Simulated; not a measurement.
# CsGa7: a short molecular-dynamics run

Aim: set CsGa7 (a distorted structure, 16 atoms, not relaxed) in motion for 40 steps of 1.5 fs under a Langevin thermostat and barostat at 900 K and 10 GPa, and see how temperature, energy and positions respond.

All numbers below are computed with an electronic-structure code (DFT PBE, plane waves, PAW, scalar-relativistic, no spin polarisation).

**1. The starting structure**

The cell holds 16 atoms (Cs2Ga14): a = 6.792 Å, b = 6.710 Å, c = 10.542 Å, α = 69.64°, β = 107.90°, γ = 118.37°.

Coordinates:

```xyz
16
Lattice="6.7909 0.1193 0.0288 -3.2921 5.8453 0.1212 -3.3188 2.1377 9.7747" Properties=species:S:1:pos:R:3 pbc="T T T"
Ga    0.0845    4.0202    4.1499
Ga    0.0344    4.1706    6.1536
Ga   -1.7904    4.7670    2.5553
Ga   -0.1026    1.7137    2.1441
Ga    2.0936    5.2521    2.6599
Ga    1.9478    2.9592    7.8211
Ga   -1.9656    3.2014    7.4367
Ga    0.4039    6.1982    7.5653
Ga    4.9108    1.1435    0.5401
Ga    3.2512    3.2725    0.4280
Ga    2.1017    1.4780    0.6279
Ga   -4.6195    7.0095    9.0960
Ga   -1.8929    6.8643    9.4553
Ga   -3.4617    4.6768    9.2347
Cs    3.2472    2.1044    4.0215
Cs   -3.4504    5.8565    5.9390
```

**2. The run**

Input file input.yaml:

```yaml
crystal:
  lattice:
    - [6.79088, 0.119323, 0.028837]
    - [-3.292104, 5.845326, 0.121204]
    - [-3.318821, 2.137698, 9.774714]
  atoms:
    - { symbol: Ga, position: [0.470954, 0.525776, 0.416648] }
    - { symbol: Ga, position: [0.539342, 0.474992, 0.622057] }
    - { symbol: Ga, position: [0.208088, 0.719159, 0.251888] }
    - { symbol: Ga, position: [0.192435, 0.210195, 0.216173] }
    - { symbol: Ga, position: [0.816759, 0.786778, 0.259957] }
    - { symbol: Ga, position: [0.772308, 0.199604, 0.795381] }
    - { symbol: Ga, position: [0.209698, 0.266604, 0.75689] }
    - { symbol: Ga, position: [0.802917, 0.765263, 0.762112] }
    - { symbol: Ga, position: [0.825645, 0.16018, 0.050833] }
    - { symbol: Ga, position: [0.753596, 0.53168, 0.034973] }
    - { symbol: Ga, position: [0.446382, 0.221727, 0.060171] }
    - { symbol: Ga, position: [0.185561, 0.859159, 0.919368] }
    - { symbol: Ga, position: [0.582364, 0.812996, 0.955523] }
    - { symbol: Ga, position: [0.168762, 0.453387, 0.938632] }
    - { symbol: Cs, position: [0.771723, 0.195513, 0.406718] }
    - { symbol: Cs, position: [0.162076, 0.780109, 0.597438] }
kpoints:
  mp_grid: { grid: [3, 3, 2] }
magnetization:
  spin_polarized: false
scf:
  occupations: { method: gaussian, width: 0.1 }
hamiltonian:
  pseudopotentials: { kind: paw }
  xc: pbe
basis:
  ecutwfc: 420
md:
  timestep: 1.5
  n_steps: 40
  ensemble: npt_langevin
  temperature: 900.0
  initial_velocities: maxwell_boltzmann
  seed: 900369
  pressure: 10.0
```

Launch:

```console
> dft run input.yaml --threads 2 --pin off --max-ram 2560MiB --backend cpu --events-out ev --progress --plain --runs-dir out
```

Standard output, cut to the lines that bear on the results:

```text
Warning: md: disabling space-group detection — thermal motion breaks the input geometry's symmetry, so no spatial operation reduces the k-mesh or symmetrises the density; time reversal is kept, so that k and −k are solved as one point where they differ and the mesh holds both, and exact [...]
Warning: RAYON_NUM_THREADS=2 ignored (pool sized by the plan → 2); use --threads N
[...]
Pseudopotentials: kind: paw
Pseudopotential: Ga, paw, valence charge 13, recommended cutoff 420 eV (normal), Ga.paw
Pseudopotential: Cs, paw, valence charge 9, recommended cutoff 420 eV (normal), Cs.paw
Functional definition: PBE
[...]
Crystal: 16 atoms, lattice volume = 390.395 Å³
Basis set: ecut = 420 eV (smoothed over ±3.0 %; plane waves to 437.0 eV, density to 1747.9 eV), 8095 PW (Γ), exchange–correlation on 96×96×144 points (8 copies of the dense FFT grid, shifted against one another)
Bands: 120, of which v1, the nominal top of the filled ones, is band 100 counted from 1 (99 counted from 0)
Symmetry: 1 space group operations
k-points: 10 of 18 (time reversal used)
[...]
SCF iter   1: F=—  HF=-64301.721711 eV  |F-HF|=—  |Δ(HF+E_count)|=         —  Δρ=2.01e-3  dr2=4.91e-2  ethr=1.77e-3  ⟨swp⟩=7.9  Hψ=5592  notcnv=0  defer=10
[...]
md step     0: t =     0.00 fs  T =   843.7 K  F+E_penalty+E_count = -64301.71487688 eV  E_kin = 1.745010 eV  conserved = -64276.06611072 eV  P_inst = 3.7835 GPa  V = 390.3951 Å³  selection 1  (9 SCF iters)
[...]
md step     3: t =     4.50 fs  T =  1075.7 K  F+E_penalty+E_count = -64301.95278179 eV  E_kin = 2.224711 eV  conserved = -64276.06731345 eV  P_inst = 3.9238 GPa  V = 389.3351 Å³  selection 1  (7 SCF iters)
md step     4: t =     6.00 fs  T =  1048.6 K  F+E_penalty+E_count = -64302.06323587 eV  E_kin = 2.168674 eV  conserved = -64276.06738576 eV  P_inst = 3.9240 GPa  V = 388.5218 Å³  selection 1  (7 SCF iters)
```

**3. The output, continued**

The log, continued, cut to the lines that bear on the results:

```text
md step     5: t =     7.50 fs  T =  1090.2 K  F+E_penalty+E_count = -64302.18033710 eV  E_kin = 2.254639 eV  conserved = -64276.06759862 eV  P_inst = 3.9732 GPa  V = 387.5116 Å³  selection 1  (5 SCF iters)
[...]
md step    14: t =    21.00 fs  T =  1512.8 K  F+E_penalty+E_count = -64303.07271151 eV  E_kin = 3.128758 eV  conserved = -64276.06840467 eV  P_inst = 4.9929 GPa  V = 374.1580 Å³  selection 1  (5 SCF iters)
[...]
md step    23: t =    34.50 fs  T =  1842.8 K  F+E_penalty+E_count = -64303.15675284 eV  E_kin = 3.811224 eV  conserved = -64276.06861917 eV  P_inst = 8.2181 GPa  V = 351.5897 Å³  selection 2  (7 SCF iters)
[...]
md step    32: t =    48.00 fs  T =  1784.5 K  F+E_penalty+E_count = -64302.45786796 eV  E_kin = 3.690605 eV  conserved = -64276.06881683 eV  P_inst = 12.6657 GPa  V = 329.8664 Å³  selection 2  (5 SCF iters)
[...]
  atom   5  Ga    -0.18878659     0.32463878    -0.74033463
  atom   6  Ga     0.80559026    -0.07826460    -0.35287404
  atom   7  Ga    -1.10699354    -0.06425908    -1.73663884
  atom   8  Ga     0.48368343     0.61913348    -1.04325415
[...]
--- Stress (GPa, compression-positive) ---
       14.712438      -0.358656      -0.847866
       -0.358656      16.219020      -1.818457
       -0.847866      -1.818457      16.132714
  P = ⅓ Tr σ = 15.6881 GPa (156.881 kbar)
--- MD trajectory: 40 steps, t = 0.0 → 60.0 fs ---
  final state: T = 1538.3 K   F+E_penalty+E_count = -64301.09272778 eV   E_kin = 3.181370 eV
  conserved energy: peak-to-peak 2.371e-3 eV (1.482e-4 eV/atom) at the most on one of 3 selections of grids, which stood over 31.5 fs
  cell: V = 315.9420 Å³ at the end; means of 41 rows, the approach among them: V = 357.1609 Å³, P_inst = 8.2576 GPa
  mean static stress (GPa): xx 5.4748  yy 7.9927  zz 8.4220  yz -1.6931  xz -0.1254  xy -0.1742
  the result is of one more SCF, on plane waves selected at the last cell: its energy does not rank with the rows'
```

Run time: 14 min. Hardware: 2 threads of an Arm CPU, shared host; peak memory 1.2 GiB.

**4. Frames and traces**

One step in 3; energies are changes from step 0; msd is the mean square displacement from the start, the centre of mass held:

| time (fs) | T (K) | potential energy change (meV/atom) | conserved energy change (meV/atom) | volume (Å³/atom) | pressure (GPa) | msd Ga (Å²) | msd Cs (Å²) |
| --- | --- | --- | --- | --- | --- | --- | --- |
| 0.0 | 844 | 0.0 | 0.00 | 24.40 | 3.8 | 0.000 | 0.000 |
| 4.5 | 1076 | -14.9 | -0.08 | 24.33 | 3.9 | 0.001 | 0.000 |
| 9.0 | 1157 | -36.6 | -0.11 | 24.14 | 4.1 | 0.003 | 0.000 |
| 13.5 | 1342 | -57.8 | -0.13 | 23.91 | 4.3 | 0.007 | 0.001 |
| 18.0 | 1438 | -75.9 | -0.14 | 23.62 | 4.6 | 0.013 | 0.002 |
| 22.5 | 1566 | -88.0 | -0.14 | 23.25 | 5.2 | 0.020 | 0.004 |
| 27.0 | 1437 | -92.6 | -0.12 | 22.80 | 6.0 | 0.030 | 0.006 |
| 31.5 | 1682 | -91.8 | -0.14 | 22.31 | 7.3 | 0.041 | 0.008 |
| 36.0 | 1914 | -88.3 | -0.16 | 21.81 | 8.7 | 0.055 | 0.011 |
| 40.5 | 1946 | -77.7 | -0.16 | 21.31 | 10.2 | 0.070 | 0.014 |
| 45.0 | 1780 | -60.6 | -0.15 | 20.88 | 11.6 | 0.088 | 0.017 |
| 49.5 | 1711 | -37.6 | -0.17 | 20.49 | 13.2 | 0.105 | 0.020 |
| 54.0 | 1733 | -7.8 | -0.16 | 20.13 | 14.8 | 0.123 | 0.022 |
| 58.5 | 1686 | 26.9 | -0.13 | 19.83 | 16.4 | 0.141 | 0.024 |
| 60.0 | 1538 | 38.9 | -0.10 | 19.75 | 16.8 | 0.147 | 0.025 |

time (fs), T (K) and a bar:
```
      0.0        844 
      3.0       1023 #####
      4.5       1076 ######
      7.5       1090 #######
     10.5       1176 #########
     13.5       1342 ##############
     15.0       1329 ##############
     18.0       1438 #################
     21.0       1513 ###################
     24.0       1580 #####################
     25.5       1507 ###################
     28.5       1514 ###################
     31.5       1682 #######################
     34.5       1843 ############################
     36.0       1914 ##############################
     39.0       1917 ##############################
     42.0       1863 ############################
     45.0       1780 ##########################
     46.5       1715 ########################
     49.5       1711 ########################
     52.5       1736 #########################
     55.5       1659 #######################
     57.0       1627 ######################
     60.0       1538 ###################
```

Pair distribution over the second half of the run:

| r (Å) | g Ga–Ga |
| --- | --- |
| 0.68 | 0.00 |
| 0.84 | 0.00 |
| 1.00 | 0.00 |
| 1.16 | 0.00 |
| 1.32 | 0.00 |
| 1.48 | 0.00 |
| 1.64 | 0.00 |
| 1.80 | 0.00 |
| 1.96 | 0.00 |
| 2.12 | 0.04 |
| 2.28 | 1.67 |
| 2.44 | 3.83 |
| 2.60 | 2.94 |

**5. Frames from the trajectory**

Extended XYZ, with forces in eV/Å:

```xyz
16
Lattice="6.760 0.119 0.029 -3.277 5.819 0.121 -3.304 2.128 9.730" Properties=species:S:1:pos:R:3:forces:R:3 pbc="T T T" time_fs=10.5 T=1176 dE=-0.7020
Ga    0.128    4.013    4.034    0.231   -0.468   -4.135
Ga    0.018    4.171    6.175   -0.011   -0.517    3.320
Ga   -1.819    4.767    2.541   -0.390    0.497   -1.101
Ga   -0.090    1.701    2.125    0.655    0.450    0.811
Ga    2.128    5.208    2.644    0.073   -0.388   -0.538
Ga    1.908    2.921    7.855    0.258    0.698   -2.455
Ga   -1.909    3.149    7.484   -0.322   -0.061    0.317
Ga    0.335    6.144    7.585   -0.565    0.807    0.418
Ga    4.880    1.118    0.523   -0.774    0.758    1.525
Ga    3.262    3.312    0.443    2.807    2.860    0.547
Ga    2.085    1.488    0.601   -2.140   -3.602    0.223
Ga   -4.587    6.963    9.039    0.038    0.226    1.111
Ga   -1.811    6.870    9.403   -0.922   -1.283   -0.067
Ga   -3.492    4.649    9.162    0.604   -0.085    0.073
Cs    3.222    2.105    3.983    0.072   -0.261    0.407
Cs   -3.443    5.818    5.887    0.388    0.369   -0.455
16
Lattice="6.707 0.118 0.028 -3.252 5.773 0.120 -3.278 2.111 9.654" Properties=species:S:1:pos:R:3:forces:R:3 pbc="T T T" time_fs=19.5 T=1516 dE=-1.2924
Ga    0.147    3.986    3.883    0.079   -0.380   -1.705
Ga    0.002    4.134    6.201    0.194   -0.934    0.818
Ga   -1.829    4.751    2.509   -0.353    0.562   -1.165
Ga   -0.077    1.703    2.146    0.504    0.407    0.589
Ga    2.153    5.163    2.608   -0.010   -0.287   -0.581
Ga    1.864    2.892    7.818    0.346    1.040   -3.122
Ga   -1.864    3.090    7.501   -0.588    0.226    0.012
Ga    0.269    6.077    7.563   -0.318    1.200    0.425
Ga    4.819    1.087    0.518   -0.750    1.278    2.073
Ga    3.281    3.364    0.472    2.350    1.578    0.892
Ga    2.039    1.461    0.594   -1.438   -2.504    0.125
Ga   -4.520    6.916    8.966    0.009   -0.053    1.218
Ga   -1.753    6.840    9.324   -1.249   -1.964    0.004
Ga   -3.500    4.614    9.063    0.740   -0.133    0.224
Cs    3.186    2.113    3.938    0.138   -0.371    0.525
Cs   -3.420    5.771    5.812    0.344    0.337   -0.332
16
Lattice="6.607 0.116 0.028 -3.203 5.687 0.118 -3.229 2.080 9.510" Properties=species:S:1:pos:R:3:forces:R:3 pbc="T T T" time_fs=30.0 T=1677 dE=-1.4763
Ga    0.149    3.932    3.687   -0.063   -0.327   -0.039
Ga   -0.020    4.062    6.194    0.460   -1.277   -0.933
Ga   -1.843    4.728    2.457   -0.162    0.625   -1.152
Ga   -0.058    1.713    2.174    0.285    0.247    0.321
Ga    2.157    5.075    2.558   -0.175   -0.115   -0.609
Ga    1.816    2.842    7.689    0.372    1.194   -3.286
Ga   -1.805    3.018    7.476   -0.978    0.448   -0.405
Ga    0.208    5.978    7.481   -0.091    1.720    0.342
Ga    4.724    1.059    0.545   -0.859    1.633    2.138
Ga    3.324    3.432    0.503    1.891    0.067    1.246
Ga    1.959    1.398    0.598   -0.528   -1.271    0.126
Ga   -4.418    6.806    8.863    0.021   -0.342    1.300
Ga   -1.687    6.741    9.191   -1.659   -2.286    0.043
Ga   -3.479    4.527    8.904    0.940   -0.142    0.340
Cs    3.122    2.103    3.870    0.249   -0.506    0.720
Cs   -3.365    5.690    5.687    0.295    0.332   -0.152
16
Lattice="6.491 0.114 0.028 -3.147 5.588 0.116 -3.172 2.043 9.344" Properties=species:S:1:pos:R:3:forces:R:3 pbc="T T T" time_fs=40.5 T=1946 dE=-1.2430
Ga    0.163    3.860    3.488   -0.338    0.070    1.099
Ga   -0.043    3.950    6.136    0.730   -0.872   -1.806
Ga   -1.847    4.727    2.383    0.422    0.566   -0.791
Ga   -0.041    1.733    2.224    0.064   -0.228   -0.177
Ga    2.159    4.983    2.522   -0.445   -0.011   -0.599
Ga    1.772    2.781    7.496    0.412    1.020   -2.498
Ga   -1.757    2.948    7.412   -1.373    0.513   -0.923
Ga    0.180    5.900    7.386    0.082    1.609   -0.242
Ga    4.621    1.046    0.626   -1.027    1.439    1.267
Ga    3.385    3.486    0.540    1.361   -0.997    1.379
Ga    1.859    1.319    0.591    0.288   -0.384    0.386
Ga   -4.308    6.685    8.760    0.304   -0.730    1.235
Ga   -1.632    6.589    9.031   -2.005   -1.761    0.240
Ga   -3.424    4.405    8.748    0.881    0.024    0.354
Cs    3.059    2.070    3.797    0.400   -0.600    0.951
Cs   -3.288    5.590    5.551    0.243    0.343    0.124
16
Lattice="6.406 0.113 0.027 -3.106 5.514 0.114 -3.131 2.017 9.221" Properties=species:S:1:pos:R:3:forces:R:3 pbc="T T T" time_fs=49.5 T=1711 dE=-0.6020
Ga    0.178    3.805    3.342   -0.679    0.894    2.043
Ga   -0.047    3.868    6.092    0.729   -0.274   -2.273
Ga   -1.849    4.734    2.319    1.025    0.527   -0.087
Ga   -0.021    1.770    2.255   -0.182   -1.171   -0.762
Ga    2.139    4.914    2.494   -0.450    0.073   -0.559
Ga    1.744    2.756    7.335    0.574    0.531   -1.513
Ga   -1.740    2.906    7.354   -1.466    0.281   -1.281
Ga    0.152    5.874    7.316    0.263    1.284   -0.727
Ga    4.542    1.058    0.713   -1.109    1.163    0.366
Ga    3.461    3.504    0.576    0.174   -1.584    1.077
Ga    1.790    1.260    0.590    0.789    0.261    0.624
Ga   -4.237    6.594    8.720    0.734   -0.691    0.719
Ga   -1.614    6.476    8.926   -1.816   -1.184    0.533
Ga   -3.377    4.319    8.642    0.685    0.167    0.360
Cs    3.014    2.041    3.750    0.530   -0.621    1.149
Cs   -3.229    5.532    5.459    0.201    0.343    0.332
16
Lattice="6.328 0.111 0.027 -3.068 5.447 0.113 -3.093 1.992 9.109" Properties=species:S:1:pos:R:3:forces:R:3 pbc="T T T" time_fs=60.0 T=1538 dE=0.6221
Ga    0.188    3.761    3.229   -1.022    2.149    3.038
Ga   -0.030    3.792    6.030    0.354    0.499   -2.369
Ga   -1.831    4.750    2.254    1.446    0.525    1.058
Ga    0.008    1.808    2.285   -0.567   -2.647   -1.456
Ga    2.116    4.828    2.475   -0.189    0.325   -0.740
Ga    1.753    2.740    7.146    0.806   -0.078   -0.353
Ga   -1.734    2.880    7.306   -1.107   -0.064   -1.737
Ga    0.125    5.894    7.243    0.484    0.619   -1.043
Ga    4.454    1.080    0.801   -0.986    0.628   -0.386
Ga    3.567    3.494    0.624   -1.948   -2.273    0.456
Ga    1.730    1.204    0.608    1.302    0.968    0.653
Ga   -4.164    6.503    8.694    1.375   -0.208   -0.306
Ga   -1.641    6.354    8.823   -0.927   -0.500    0.901
Ga   -3.319    4.227    8.561    0.177    0.352    0.378
Cs    2.990    2.015    3.708    0.642   -0.623    1.371
Cs   -3.166    5.490    5.375    0.161    0.329    0.534
```

**6. What came out**

```
                              quantity                             value
                                length                40 steps of 1.5 fs
      temperature, first and last step                    844 and 1538 K
              temperature, second half  mean 1763 K, from 1538 to 1946 K
         potential energy, second half       -48 meV/atom from the start
largest change of the conserved energy                     0.17 meV/atom
           volume, first and last step           24.40 and 19.75 Å³/atom
 mean square displacement, second half             Ga 0.089, Cs 0.017 Å²
```

In words: Against a set 900 K the second half averages 1763 K with a spread of 106 K (in equilibrium 16 atoms would scatter by about 184 K, over a far longer run). The conserved energy strays from its start by at most 0.17 meV/atom, under 0.1 % of the mean kinetic energy, so a step of 1.5 fs is short enough over this time. The farthest move is 0.72 Å, against a mean nearest distance of 2.5 Å at the start: no atom has changed site so far. The volume changes by -19.1 % from first to last step, and is still moving at the end, so it is no equilibrium value. Averages from a run of 60 fs with 16 atoms are rough.
